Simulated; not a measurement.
Al5GaP6: competing structures

These are results of an electronic-structure code, DFT PBE, scalar-relativistic, plane waves, PAW, not measurements. All cells share a 420 eV cutoff and Γ-centred k meshes spaced at most about 0.3 Å⁻¹ (2π included). No spin polarisation.

Energies over the elements count from the elements' standard structures at the same level, with no fitted energy shifts. The references include black phosphorus.

All energies are static (0 K, no zero-point motion). The comparison covers the computed candidates alone. Kohn–Sham gaps at this level usually fall short of measured ones. The reference form of P is held partly by dispersion forces, which this level lacks.

Invented guesses were relaxed alike, and ends that match in structure were merged. ΔE counts from the first row. Coordination counts P atoms around Al and Ga (those within 1.25 times the shortest such distance or 1.15 times the sum of covalent radii). The ends were matched against large subsets of the Crystallography Open Database and the Materials Project, so a missing match doesn't prove that a structure is unreported.

```json
{"#": "1", "reached from": "Al and Ga ordered on zinc blende sites", "type and space group": "P-4m2 (No. 115)", "atoms": "12", "Å³/atom": "20.9", "coordination": "Al 4, Ga 4", "ΔE (meV/atom)": "0", "gap on mesh (eV)": "1.62", "in databases": "no match"}
{"#": "2", "reached from": "Al and Ga ordered on wurtzite sites", "type and space group": "P3m1 (No. 156)", "atoms": "12", "Å³/atom": "20.9", "coordination": "Al 4, Ga 4", "ΔE (meV/atom)": "4", "gap on mesh (eV)": "1.71", "in databases": "no match"}
{"#": "3", "reached from": "Al and Ga ordered on wurtzite sites", "type and space group": "P31m (No. 157)", "atoms": "12", "Å³/atom": "20.9", "coordination": "Al 4, Ga 4", "ΔE (meV/atom)": "5", "gap on mesh (eV)": "1.74", "in databases": "no match"}
```

The lowest: Space group P-4m2 (No. 115), tetragonal, a = 3.894 Å, c = 16.518 Å. Around Al on a site of symmetry 2mm lie 4 P at 2.38 Å; Al on a second site of symmetry 2mm is surrounded by 4 P at 2.38 Å; Al on a site of symmetry -4m2 has 4 P at 2.38 Å; Ga is surrounded by 4 P at 2.39 Å; P on its first site has 4 Al at 2.38 Å; 2 more sites not described. Its energy over the elements is −0.599 eV/atom. Whether it is stable depends on the other phases of the system, which aren't compared here. An observed structure of this formula, if there is one, may be missing.

```xyz
12
Lattice="3.8945 0.0000 0.0000 0.0000 3.8945 0.0000 0.0000 0.0000 16.5182" Properties=species:S:1:pos:R:3 pbc="T T T"
Al    1.9472    1.9472   13.7655
Al    0.0000    0.0000   11.0126
Al    1.9472    1.9472    8.2591
Al    0.0000    0.0000    5.5056
Al    1.9472    1.9472    2.7527
Ga    0.0000    0.0000    0.0000
P     1.9472    0.0000   12.3894
P     0.0000    1.9472    9.6358
P     1.9472    0.0000    6.8824
P     0.0000    1.9472    4.1288
P     1.9472    0.0000    1.3824
P     0.0000    1.9472   15.1358
```

The second: Space group P3m1 (No. 156), trigonal, a = 3.886 Å, c = 19.157 Å. Around Al on its first site lie 4 P at 2.38–2.39 Å; Al on its second site has 4 P at 2.38–2.39 Å; Ga is surrounded by 4 P at 2.39 Å; P on its first site is surrounded by 3 Ga at 2.39 Å and 1 Al at 2.39 Å; 8 more sites not described. Counting P atoms around Al and Ga, the first and the second both have Al 4, Ga 4. Cells relaxed within their symmetry can be saddle points.

```
Al Ga P
1.0
     3.88616    0.00000    0.00000
    -1.94308    3.36551    0.00000
     0.00000    0.00000   19.15660
Al Ga P
5 1 6
Direct
  0.66667 0.33333 0.16628
  0.66667 0.33333 0.49993
  0.66667 0.33333 0.83319
  0.33333 0.66667 0.99979
  0.33333 0.66667 0.66658
  0.33333 0.66667 0.33352
  0.66667 0.33333 0.29117
  0.66667 0.33333 0.62485
  0.66667 0.33333 0.95805
  0.33333 0.66667 0.12466
  0.33333 0.66667 0.45852
  0.33333 0.66667 0.79146
```

Some candidate types were left out of the draw beforehand, so a known form may be missing.
